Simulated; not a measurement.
Crystal: CrN.

```
Cr N
1.0
     2.60648    0.00000    0.00000
     0.00000    2.60648    0.00000
     0.00000    0.00000    2.60648
Cr N
1 1
Direct
  0.00000 0.00000 0.00000
  0.50000 0.50000 0.50000
```

The cell comes from a database or a generator and needn't be the stable form of this composition.

Alike in all runs: program unnamed; functional PBE; potentials or basis built-in PAW; cutoff 420 eV (not typed: the program's choice for these potentials); k mesh 9 × 9 × 9; occupations fermi-dirac, width 0.05 eV.

Only the start or the spin constraint differs. Which run ends lowest in energy?
A. collinear spin, ferromagnetic start of up to 1.5 μB; fixed moment 1.5
B. collinear spin, ferromagnetic start of up to 2.2 μB; fixed moment 2.2
C. collinear spin, program default start; fixed moment 0
D. collinear spin, ferromagnetic start of up to 0.8 μB; fixed moment 0.8
E. collinear spin, ferromagnetic start of up to 3 μB; fixed moment 3
F. collinear spin, ferromagnetic start of up to 3.8 μB; fixed moment 3.8

D.

```tsv
start	free energy over the lowest (meV/atom)	net moment (μB)	site or absolute moments (μB)	gap
collinear spin, ferromagnetic start of up to 3.8 μB; fixed moment 3.8	798.6	3.80	Cr +3.04; N +0.24	-
collinear spin, ferromagnetic start of up to 1.5 μB; fixed moment 1.5	23.6	1.50	Cr +1.53; N -0.23	-
collinear spin, program default start; fixed moment 0	49.3	0.00	-	-
collinear spin, ferromagnetic start of up to 0.8 μB; fixed moment 0.8	0.0	0.80	Cr +0.89; N -0.18	-
collinear spin, ferromagnetic start of up to 3 μB; fixed moment 3	366.4	3.00	Cr +2.76; N -0.20	-
collinear spin, ferromagnetic start of up to 4.5 μB; fixed moment 4.5	1349.0	4.50	Cr +3.25; N +0.63	-
collinear spin, ferromagnetic start of up to 2.2 μB; fixed moment 2.2	164.8	2.20	Cr +2.10; N -0.21	-
collinear spin, ferromagnetic start of up to 6 μB; fixed moment 6	3160.2	6.00	Cr +3.71; N +1.43	-
```

All polarised runs hold their moment fixed, so the table maps the energy against it. A still lower state may exist.

Caveats: the cell is far from rest, so the order of the states can change on relaxing; the total moment is fixed, so each spin has its own Fermi level; a cell with one magnetic atom can't hold antiferromagnetic order, which such compounds often take (some runs).

Time and hardware: 8 timed runs behind this (PBE single point; inputs of 2 atoms) needed 1.4 to 1.9 s of wall time each (median 1.5 s), on 2 threads of Arm Neoverse N1. Launch command: `dft run input.yaml --threads 2 --pin off --max-ram 5632MiB --backend cpu --events-out ev --progress --plain --runs-dir out`. The hosts were shared with other jobs. The program was a development build.
